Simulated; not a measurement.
The elements of this relaxed trial crystal are hidden behind letters.

```
lattice vectors (Å)
   3.5320    0.0000    0.0000
  -1.7660    3.0588    0.0000
   0.0000    0.0000    4.7639
fractional positions
X 0.0000 0.0000 0.0233
Z 0.6667 0.3333 0.5577
Q 0.3333 0.6667 0.5250
```

The calculation used DFT PBE, scalar-relativistic, plane waves, PAW. Plane waves to 420 eV, an 18×18×10 mesh through Γ for the 3-atom cell and 0.10 eV Gaussian smearing; no spin polarisation.

- Space group: P3m1 (No. 156)
- Conventional cell: a = 3.532 Å, c = 4.764 Å
- Volume per atom: 17.16 Å³
- Density: 4.52 g/cm³
- Energy over the elements: +0.12 eV/atom
- Gap on the 18×18×10 mesh of the 3-atom cell: 0 eV (a metal)

Energies are uncorrected and count from the elements' standard states at the same level.

Question: X is an s-block element of period 3, Z is a p-block element of period 2 and Q is a d-block element of period 5. Which elements are they?

Answer: X = Na, Z = B, Q = Pd, so the formula is NaBPd. Density times volume gives a mean mass of 4.52 × 17.16/1.6605 = 46.7 u per atom, and this set has 46.7 u. Na is surrounded by 3 B at 3.01 Å, 6 Pd at 3.13–3.14 Å, 3 B at 3.26 Å and 6 Na at 3.53 Å; B has 3 Pd at 2.05 Å, 3 Na at 3.01 Å and 3 Na at 3.26 Å; Pd has 3 B at 2.05 Å, 6 Na at 3.13–3.14 Å and 6 Pd at 3.53 Å. Other sets within the hints have nearly the same mass, so mass alone doesn't settle it; this one was computed.

Symmetry constrained the relaxation, so the result can be a saddle point.

Wall-clock times with 3 atoms in the input, where recorded: PBE single point (2 runs), 4.5 to 15 s each; PBE cell relaxation (2 runs), 53 s to 8.8 min each. They ran on one thread of Arm Neoverse N1. Launch command: `dft run input.yaml --threads 1 --pin off --max-ram 2560MiB --backend cpu --events-out ev --progress --plain --runs-dir out`. The times give a sense of scale, and aren't a controlled comparison. The hosts were shared, and the program was a development build.
